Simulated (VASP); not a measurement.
# CsI (Fm-3m) in VASP: settings compared

One crystal, CsI, is run at these levels: PBE, HSE06; tasks: single point.

Program: VASP 6.6.1. These are calculated values, not measurements. Logs are shortened: lines on timing, memory, paths and dates and some standing lists are left out, and cuts for length are marked.

## 1. Starting point

It takes space group Fm-3m (No. 225, cubic). The conventional cell has a = 7.786 Å, b = 7.786 Å, c = 7.786 Å, α = 90.00°, β = 90.00°, γ = 90.00°. Cs (site symmetry m-3m) has 6 I at 3.89 Å as nearest neighbours. I (site symmetry m-3m) is surrounded by 6 Cs at 3.89 Å.

The cell was built by a generator and needn't be a form met in nature.

## 2. Single point, PBE

File INCAR:

```
SYSTEM = CsI
ALGO     = Normal         ! electronic algorithm
EDIFF    = 1E-6           ! SCF threshold, eV
ENCUT    = 520            ! plane-wave cutoff, eV
GGA      = PE             ! functional
ISIF     = 2              ! what is computed and relaxed
ISMEAR   = 0              ! smearing method
LASPH    = .True.         ! aspherical terms in the spheres
LCHARG   = .False.        ! write CHGCAR
LREAL    = .False.        ! projectors in reciprocal space
LWAVE    = .False.        ! write WAVECAR
NBANDS   = 15             ! bands
NELM     = 100            ! most SCF steps
PREC     = Accurate       ! precision mode
SIGMA    = 0.01           ! smearing width, eV
```

File KPOINTS:

```
k-points
0
Gamma
  4 4 4
  0 0 0
```

File POSCAR:

```
CsI
1.0
    0.0000000000      3.8932108015      3.8932108015
    3.8932108015      0.0000000000      3.8932108015
    3.8932108015      3.8932108015      0.0000000000
Cs I
1 1
Direct
    0.0000000000      0.0000000000      0.0000000000
    0.5000000000      0.5000000000      0.5000000000
```

Potentials or basis: VASP PAW PBE potentials, release 64 (Cs_sv, I).

Command:

```bash
$ cat potpaw_PBE.64/Cs_sv/POTCAR potpaw_PBE.64/I/POTCAR > POTCAR
$ mpirun -np 1 vasp_std > vasp.out
```

OUTCAR:

```text
SYSTEM = CsI
   EDIFF = 1E-6
   ENCUT = 520
   GGA = PE
   ISIF = 2
   ISMEAR = 0
   LASPH = .True.
   LREAL = .False.
   NELM = 100
   PREC = Accurate

 ion  position               nearest neighbor table
   1  0.000  0.000  0.000-
   2  0.500  0.500  0.500-

  LATTYP: Found a face centered cubic cell.
 ALAT       =     7.7864216030

  Lattice vectors:

 A1 = (   0.0000000000,   3.8932108015,   3.8932108015)
 A2 = (   3.8932108015,   0.0000000000,   3.8932108015)
 A3 = (   3.8932108015,   3.8932108015,   0.0000000000)

Analysis of symmetry for initial positions (statically):
=====================================================================
 Subroutine PRICEL returns:
 Original cell was already a primitive cell.

 Routine SETGRP: Setting up the symmetry group for a
 face centered cubic supercell.

 Subroutine GETGRP returns: Found 48 space group operations
 (whereof 48 operations were pure point group operations)
 out of a pool of 48 trial point group operations.

The static configuration has the point symmetry O_h .

Analysis of symmetry for dynamics (positions and initial velocities):
=====================================================================
 Subroutine PRICEL returns:
 Original cell was already a primitive cell.

 Routine SETGRP: Setting up the symmetry group for a
 face centered cubic supercell.

 Subroutine GETGRP returns: Found 48 space group operations
 (whereof 48 operations were pure point group operations)
 out of a pool of 48 trial point group operations.

The dynamic configuration has the point symmetry O_h .

 Subroutine INISYM returns: Found 48 space group operations
 (whereof 48 operations are pure point group operations),
 and found     1 'primitive' translations

----------------------------------------------------------------------------------------

                                     Primitive cell

  volume of cell :     118.0195

  direct lattice vectors                    reciprocal lattice vectors
     0.000000000  3.893210801  3.893210801    -0.128428699  0.128428699  0.128428699
     3.893210801  0.000000000  3.893210801     0.128428699 -0.128428699  0.128428699
     3.893210801  3.893210801  0.000000000     0.128428699  0.128428699 -0.128428699

  length of vectors
     5.505831517  5.505831517  5.505831517     0.222445033  0.222445033  0.222445033

  position of ions in fractional coordinates (direct lattice)
     0.000000000  0.000000000  0.000000000
     0.500000000  0.500000000  0.500000000

[... 70 lines left out ...]
   NELECT =      16.0000    total number of electrons
   NUPDOWN=      -1.0000    fix difference up-down
   EMIN   =  10.00;   EMAX   =-10.00  energy-range for DOS
   EFERMI =   0.00;   METHOD = LEGACY
   ISMEAR =     0;   SIGMA  =   0.01  broadening in eV -4-tet -1-fermi 0-gaus
   EFERMI_NEDOS =   21; number of points for ismear=-14 and -15
   IALGO  =     38    algorithm
   IMIX   =      4    mixing-type and parameters
     AMIX     =   0.40;   BMIX     =  1.00
     AMIX_MAG =   1.60;   BMIX_MAG =  1.00
  volume/ion in A,a.u.               =      59.01       398.22
  Fermi-wavevector in a.u.,A,eV,Ry     =   0.841002  1.589263  9.623183  0.707284
  Thomas-Fermi vector in A             =   1.955475
   LORBIT       =      0    0 simple, 1 ext, 2 COOP (PROOUT), +10 PAW based schemes
   GGA     = PE    functional components
   LHFCALC =     F    Hartree Fock is set to
   AEXX    =    0.0000 exact exchange contribution
   IVDW    =     0    specifies the selected vdW correction
   LEPSILON=     F    determine dielectric tensor
   LRPA    =     F    only Hartree local field effects (RPA)
 non-spin polarized calculation
 Gauss-broadening in eV      SIGMA  =   0.01
  energy-cutoff  :      520.00
  volume of cell :      118.02
 maximum number of plane-waves:      3218
 NGX is ok and might be reduce to    42
   NGX = 21   NGY = 21   NGZ = 21

 number of electron      15.9999997 magnetization

 Free energy of the ion-electron system (eV)
  ---------------------------------------------------
  ext. energy  EPLUGINS =         0.00000000
  ---------------------------------------------------
  free energy    TOTEN  =        -5.50469632 eV

  energy without entropy =       -5.50469632  energy(sigma->0) =       -5.50469632

 E-fermi :  -0.5892     XC(G=0):  -6.7600

 val. band max:       -0.7130201982   @ k =   0.0000   0.0000   0.0000
 cond. band min:       3.2010528858   @ k =   0.0000   0.0000   0.0000
 fundamental gap:      3.9140730840
 Fermi energy:        -0.5891722021

 k-point     1 :       0.0000    0.0000    0.0000
  band No.  band energies     occupation
      1     -20.6568      2.00000
      2     -10.9083      2.00000
      3      -7.4549      2.00000
      4      -7.4549      2.00000
      5      -7.4549      2.00000
      6      -0.7130      2.00000
      7      -0.7130      2.00000
      8      -0.7130      2.00000
      9       3.2011      0.00000
     10       4.9528      0.00000
     11       4.9528      0.00000
     12       4.9528      0.00000
     13       5.5070      0.00000
     14       5.5070      0.00000
[... 113 lines left out ...]
      2     -10.8988      2.00000
      3      -7.5696      2.00000
      4      -7.5696      2.00000
      5      -7.4358      2.00000
      6      -1.1399      2.00000
      7      -0.9349      2.00000
      8      -0.9349      2.00000
      9       4.9966      0.00000
     10       4.9966      0.00000
     11       5.9931      0.00000
     12       6.1046      0.00000
     13       7.6505      0.00000
     14       7.9771      0.00000
     15       8.2756      0.00000

------------------------ aborting loop because EDIFF is reached ----------------------------------------

  FORCE on cell =-STRESS in cart. coord.  units (eV):
  Direction    XX          YY          ZZ          XY          YZ          ZX
  --------------------------------------------------------------------------------------
  -------------------------------------------------------------------------------------
  Total        0.1888551      0.1888551      0.1888551      0.0000000     -0.0000000      0.0000000
  in kB        2.5638088      2.5638088      2.5638088      0.0000000     -0.0000000      0.0000000
  external PRESSURE =       2.5638088 kB  Pullay stress =       0.0000000 kB

 VOLUME and BASIS-vectors are now :
 -----------------------------------------------------------------------------
  energy-cutoff  :      520.00
  volume of cell :      118.02
      direct lattice vectors                 reciprocal lattice vectors
     0.000000000  3.893210801  3.893210801    -0.128428699  0.128428699  0.128428699
     3.893210801  0.000000000  3.893210801     0.128428699 -0.128428699  0.128428699
     3.893210801  3.893210801  0.000000000     0.128428699  0.128428699 -0.128428699

 POSITION                                       TOTAL-FORCE (eV/Angst)
 -----------------------------------------------------------------------------------
      0.00000      0.00000      0.00000        -0.000000     -0.000000     -0.000000
      3.89321      3.89321      3.89321         0.000000      0.000000      0.000000
 -----------------------------------------------------------------------------------
    total drift:                               -0.000000     -0.000000     -0.000000

  FREE ENERGIE OF THE ION-ELECTRON SYSTEM (eV)
  ---------------------------------------------------
  free  energy   TOTEN  =        -5.5046963179 eV

  energy  without entropy=       -5.5046963179  energy(sigma->0) =       -5.50469632
```

OSZICAR:

```text
N       E                     dE             d eps       ncg     rms          rms(c)
DAV:   1     0.928310577283E+02    0.92831E+02   -0.57575E+03   240   0.849E+02
DAV:   2     0.389591907629E+01   -0.88935E+02   -0.79223E+02   327   0.139E+02
DAV:   3    -0.546485969723E+01   -0.93608E+01   -0.92541E+01   324   0.480E+01
DAV:   4    -0.564234021359E+01   -0.17748E+00   -0.17746E+00   320   0.775E+00
DAV:   5    -0.564389704243E+01   -0.15568E-02   -0.15568E-02   331   0.816E-01    0.160E+00
DAV:   6    -0.550363737904E+01    0.14026E+00   -0.15532E-01   289   0.158E+00    0.118E+00
DAV:   7    -0.549095829003E+01    0.12679E-01   -0.12881E-01   310   0.145E+00    0.680E-01
DAV:   8    -0.550359174158E+01   -0.12633E-01   -0.14335E-02   254   0.620E-01    0.827E-02
DAV:   9    -0.550439798390E+01   -0.80624E-03   -0.13105E-03   310   0.174E-01    0.678E-02
DAV:  10    -0.550468760270E+01   -0.28962E-03   -0.33880E-04   254   0.985E-02    0.423E-02
DAV:  11    -0.550468850474E+01   -0.90204E-06   -0.52481E-05   282   0.323E-02    0.473E-03
DAV:  12    -0.550469621442E+01   -0.77097E-05   -0.11874E-05   254   0.206E-02    0.713E-03
DAV:  13    -0.550469631792E+01   -0.10351E-06   -0.46859E-07   225   0.348E-03
   1 F= -.55046963E+01 E0= -.55046963E+01  d E =-.643923E-70
```

It took 24 s on 1 thread of Intel Xeon Platinum 8488C (Sapphire Rapids), shared host; peak memory 0.24 GiB.

Results:

- Free energy: -5.5047 eV
- Pressure: 0.3 GPa
- Band gap on the k mesh: 3.91 eV, direct

Caveat: spin-orbit coupling is left out, which moves the levels of the heavy elements. Expect the measured gap to be larger: semilocal functionals such as PBE lack the derivative discontinuity.

## 3. Single point, HSE06

POSCAR is that of step 2.

File INCAR.step1:

```
PREC = Accurate
ENCUT = 520
EDIFF = 1E-5
ISMEAR = 0
SIGMA = 0.01
LREAL = False
LASPH = True
NELM = 100
ALGO = Normal
ISIF = 2
LWAVE = True
NBANDS = 15
GGA = PE
```

File INCAR.step2:

```
PREC = Accurate
ENCUT = 520
EDIFF = 1E-6
ISMEAR = 0
SIGMA = 0.01
LREAL = False
LASPH = True
NELM = 100
ALGO = Normal
ISIF = 2
LWAVE = False
LCHARG = True
GGA = PE
LHFCALC = True
HFSCREEN = 0.2079
PRECFOCK = Normal
LELF = True
LVHAR = True
NBANDS = 15
ISTART = 1
```

File KPOINTS:

```
regular mesh
0
Gamma
  4 4 4
```

Potentials or basis: VASP PAW PBE potentials, release 64 (Cs_sv, I).

Command:

```bash
$ cat potpaw_PBE.64/Cs_sv/POTCAR potpaw_PBE.64/I/POTCAR > POTCAR
$ cp INCAR.step1 INCAR
$ mpirun -np 1 vasp_std > vasp.out
$ cp INCAR.step2 INCAR
$ mpirun -np 1 vasp_std > vasp.out
```

OUTCAR:

```text
PREC = Accurate
   ENCUT = 520
   EDIFF = 1E-6
   ISMEAR = 0
   LREAL = False
   LASPH = True
   NELM = 100
   ISIF = 2
   GGA = PE
   LHFCALC = True
   HFSCREEN = 0.2079
   PRECFOCK = Normal
   ISTART = 1

 ion  position               nearest neighbor table
   1  0.000  0.000  0.000-
   2  0.500  0.500  0.500-

  LATTYP: Found a face centered cubic cell.
 ALAT       =     7.7864216030

  Lattice vectors:

 A1 = (   0.0000000000,   3.8932108015,   3.8932108015)
 A2 = (   3.8932108015,   0.0000000000,   3.8932108015)
 A3 = (   3.8932108015,   3.8932108015,   0.0000000000)

Analysis of symmetry for initial positions (statically):
=====================================================================
 Subroutine PRICEL returns:
 Original cell was already a primitive cell.

 Routine SETGRP: Setting up the symmetry group for a
 face centered cubic supercell.

 Subroutine GETGRP returns: Found 48 space group operations
 (whereof 48 operations were pure point group operations)
 out of a pool of 48 trial point group operations.

The static configuration has the point symmetry O_h .

Analysis of symmetry for dynamics (positions and initial velocities):
=====================================================================
 Subroutine PRICEL returns:
 Original cell was already a primitive cell.

 Routine SETGRP: Setting up the symmetry group for a
 face centered cubic supercell.

 Subroutine GETGRP returns: Found 48 space group operations
 (whereof 48 operations were pure point group operations)
 out of a pool of 48 trial point group operations.

The dynamic configuration has the point symmetry O_h .

 Subroutine INISYM returns: Found 48 space group operations
 (whereof 48 operations are pure point group operations),
 and found     1 'primitive' translations

----------------------------------------------------------------------------------------
[... 112 lines left out ...]
   IVDW    =     0    specifies the selected vdW correction
   LEPSILON=     F    determine dielectric tensor
   LRPA    =     F    only Hartree local field effects (RPA)
 non-spin polarized calculation
 Gauss-broadening in eV      SIGMA  =   0.01
  energy-cutoff  :      520.00
  volume of cell :      118.02
 maximum number of plane-waves:      3218
 NGX is ok and might be reduce to    42
  NGX = 32; NGY = 32; NGZ = 32

 number of electron      15.9999997 magnetization

 Free energy of the ion-electron system (eV)
  ---------------------------------------------------
  ext. energy  EPLUGINS =         0.00000000
  ---------------------------------------------------
  free energy    TOTEN  =        -6.36580707 eV

  energy without entropy =       -6.36580707  energy(sigma->0) =       -6.36580707

 E-fermi :  -1.3368     XC(G=0):  -5.7105

 val. band max:       -1.4411741243   @ k =   0.0000   0.0000   0.0000
 cond. band min:       3.4323062649   @ k =   0.0000   0.0000   0.0000
 fundamental gap:      4.8734803892
 Fermi energy:        -1.3368400164

 k-point     1 :       0.0000    0.0000    0.0000
  band No.  band energies     occupation
      1     -22.7993      2.00000
      2     -12.4964      2.00000
      3      -8.5927      2.00000
      4      -8.5927      2.00000
      5      -8.5927      2.00000
      6      -1.4412      2.00000
      7      -1.4412      2.00000
      8      -1.4412      2.00000
      9       3.4323      0.00000
     10       5.2667      0.00000
     11       5.2667      0.00000
     12       5.2667      0.00000
     13       5.8798      0.00000
     14       5.8798      0.00000
[... 113 lines left out ...]
      2     -12.4827      2.00000
      3      -8.7149      2.00000
      4      -8.7149      2.00000
      5      -8.5662      2.00000
      6      -1.8827      2.00000
      7      -1.6729      2.00000
      8      -1.6729      2.00000
      9       5.2702      0.00000
     10       5.2702      0.00000
     11       6.3675      0.00000
     12       6.5342      0.00000
     13       8.1923      0.00000
     14       8.5291      0.00000
     15       8.6916      0.00000

------------------------ aborting loop because EDIFF is reached ----------------------------------------

  FORCE on cell =-STRESS in cart. coord.  units (eV):
  Direction    XX          YY          ZZ          XY          YZ          ZX
  --------------------------------------------------------------------------------------
  -------------------------------------------------------------------------------------
  Total        0.0693031      0.0693031      0.0693031     -0.0000000      0.0000000      0.0000000
  in kB        0.9408266      0.9408266      0.9408266     -0.0000000      0.0000000      0.0000000
  external PRESSURE =       0.9408266 kB  Pullay stress =       0.0000000 kB

 VOLUME and BASIS-vectors are now :
 -----------------------------------------------------------------------------
  energy-cutoff  :      520.00
  volume of cell :      118.02
      direct lattice vectors                 reciprocal lattice vectors
     0.000000000  3.893210801  3.893210801    -0.128428699  0.128428699  0.128428699
     3.893210801  0.000000000  3.893210801     0.128428699 -0.128428699  0.128428699
     3.893210801  3.893210801  0.000000000     0.128428699  0.128428699 -0.128428699

 POSITION                                       TOTAL-FORCE (eV/Angst)
 -----------------------------------------------------------------------------------
      0.00000      0.00000      0.00000         0.000000      0.000000      0.000000
      3.89321      3.89321      3.89321        -0.000000     -0.000000     -0.000000
 -----------------------------------------------------------------------------------
    total drift:                               -0.000228      0.000221      0.000186

  FREE ENERGIE OF THE ION-ELECTRON SYSTEM (eV)
  ---------------------------------------------------
  free  energy   TOTEN  =        -6.3658070704 eV

  energy  without entropy=       -6.3658070704  energy(sigma->0) =       -6.36580707
```

OUTCAR.step1:

```text
PREC = Accurate
   ENCUT = 520
   EDIFF = 1E-5
   ISMEAR = 0
   LREAL = False
[... 349 lines left out ...]
      0.00000      0.00000      0.00000        -0.000000     -0.000000     -0.000000
      3.89321      3.89321      3.89321         0.000000      0.000000      0.000000
 -----------------------------------------------------------------------------------
    total drift:                               -0.000000     -0.000000     -0.000000

  FREE ENERGIE OF THE ION-ELECTRON SYSTEM (eV)
  ---------------------------------------------------
  free  energy   TOTEN  =        -5.5046885047 eV

  energy  without entropy=       -5.5046885047  energy(sigma->0) =       -5.50468850
```

OSZICAR.step1:

```text
N       E                     dE             d eps       ncg     rms          rms(c)
DAV:   1     0.928310577283E+02    0.92831E+02   -0.57575E+03   240   0.849E+02
DAV:   2     0.389591907629E+01   -0.88935E+02   -0.79223E+02   327   0.139E+02
DAV:   3    -0.546485969723E+01   -0.93608E+01   -0.92541E+01   324   0.480E+01
DAV:   4    -0.564234021359E+01   -0.17748E+00   -0.17746E+00   320   0.775E+00
DAV:   5    -0.564389704243E+01   -0.15568E-02   -0.15568E-02   331   0.816E-01    0.160E+00
DAV:   6    -0.550363737904E+01    0.14026E+00   -0.15532E-01   289   0.158E+00    0.118E+00
DAV:   7    -0.549095829003E+01    0.12679E-01   -0.12881E-01   310   0.145E+00    0.680E-01
DAV:   8    -0.550359174158E+01   -0.12633E-01   -0.14335E-02   254   0.620E-01    0.827E-02
DAV:   9    -0.550439798390E+01   -0.80624E-03   -0.13105E-03   310   0.174E-01    0.678E-02
DAV:  10    -0.550468760270E+01   -0.28962E-03   -0.33880E-04   254   0.985E-02    0.423E-02
DAV:  11    -0.550468850474E+01   -0.90204E-06   -0.52481E-05   282   0.323E-02
   1 F= -.55046885E+01 E0= -.55046885E+01  d E =-.189356E-69
```

It took 9.1 min on 1 thread of Intel Xeon Platinum 8488C (Sapphire Rapids), shared host; peak memory 0.38 GiB.

What came out:

```yaml
Free_energy: -6.3658 eV
Pressure: 0.1 GPa
Band_gap_on_the_k_mesh: 4.87 eV, direct
```

Caveat: the PAW data sets were made with another functional, which shifts forces and pressure a little; spin-orbit coupling is left out, which moves the levels of the heavy elements.
